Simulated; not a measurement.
Two states of NbCrF6

```yaml
crystal:
  lattice:
    - [0.06540, 5.59770, -0.02703]
    - [5.64851, 0.06540, -0.06177]
    - [2.90408, 2.85217, -4.19533]
  atoms:
    - { symbol: Nb, position: [0.01204, 0.99635, 0.98959] }
    - { symbol: Cr, position: [0.49894, 0.50085, 0.00360] }
    - { symbol: F, position: [0.25199, 0.25130, 0.99289] }
    - { symbol: F, position: [0.25116, 0.75775, 0.00058] }
    - { symbol: F, position: [0.74694, 0.75505, 0.00837] }
    - { symbol: F, position: [0.75883, 0.24356, 0.00959] }
    - { symbol: F, position: [0.22208, 0.22319, 0.56868] }
    - { symbol: F, position: [0.77435, 0.79303, 0.42654] }
```

Level: r2SCAN, with U_eff = 1.64 eV on Cr d, U_eff = 3.36 eV on Nb d (all-electron-ortho-atomic projectors); 500 eV; 4×4×4 Γ-centred mesh; cold occupations (width 0.031 eV); the program, fixed geometry.

State A: Nb1 down, Cr2 up (collinear spin). State B: Nb1 up, Cr2 up (collinear spin).

Q: Which state is lower, and how do they differ?

A: State A is lower by 4.5 meV an atom at zero smearing.

```
state  free energy (meV/atom)  largest moment in a small sphere (μB)  net moment (μB/cell)  gap on mesh (eV)  pressure (GPa)  largest force (eV/Å)
    A                     0.0                                   3.14                  3.00              1.88            13.1                  6.29
    B                     4.5                                   3.15                  5.00              1.64            13.3                  6.33
```

Origin: a strained cell with displaced atoms, so it need not be a known compound. Caveats: atoms or cell far from equilibrium.

Time and hardware: of two timed runs behind this (inputs of 8 atoms), the shorter took 2.4 min of wall time and the longer 2.5 min, on one thread of Intel Xeon Platinum 8488C (Sapphire Rapids). Launch command: `dft run input.yaml --threads 1 --pin off --max-ram 2560MiB --backend cpu --events-out ev --progress --plain --runs-dir out`. The hosts were shared with other jobs. The program was a development build.
